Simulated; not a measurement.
The cell below belongs to a search over invented structures; it isn't taken from experiment.

Input and command of a plane-wave DFT calculation:

```yaml
crystal:
  lattice:
    - [4.1290463428, 0.0, 0.0]
    - [0.0, 4.1290463428, 0.0]
    - [0.0, 0.0, 10.2606618855]
  atoms:
    - { symbol: Rb, position: [0.0, 0.0, 0.5] }
    - { symbol: Zn, position: [0.0, 0.5, 0.8412036212] }
    - { symbol: Zn, position: [0.5, 0.0, 0.8412036212] }
    - { symbol: Zn, position: [0.0, 0.5, 0.1587963788] }
    - { symbol: Zn, position: [0.5, 0.0, 0.1587963788] }
    - { symbol: As, position: [0.0, 0.0, 0.0] }
    - { symbol: As, position: [0.5, 0.5, 0.7062388192] }
    - { symbol: As, position: [0.5, 0.5, 0.2937611808] }
basis:
  ecutwfc: 420
kpoints:
  mp_grid: { grid: [8, 8, 4] }
hamiltonian:
  xc: pbe
scf:
  occupations: { method: gaussian, width: 0.1 }
output:
  forces: true
  stress: true
  eigenvalues: true
relax:
  adjacent_minimum: "off"
  f_tol: 0.01
  max_steps: 30
  cell: { stress_tol: 0.1, fix: [volume] }
```

```bash
dft run input.yaml --threads 1 --pin off --max-ram 2560MiB --backend cpu --events-out ev --progress --plain --runs-dir out
```

Processor: Arm Neoverse V1, 1 thread, on a host shared with other jobs.

Question: How long does it run, and how much memory does it take?

Answer: About 2.2 min, peak memory 0.65 GiB. It solves 62 bands at 45 k points (after reduction by symmetry) with about 3411 plane waves, in 24 SCF iterations over 4 ionic steps.
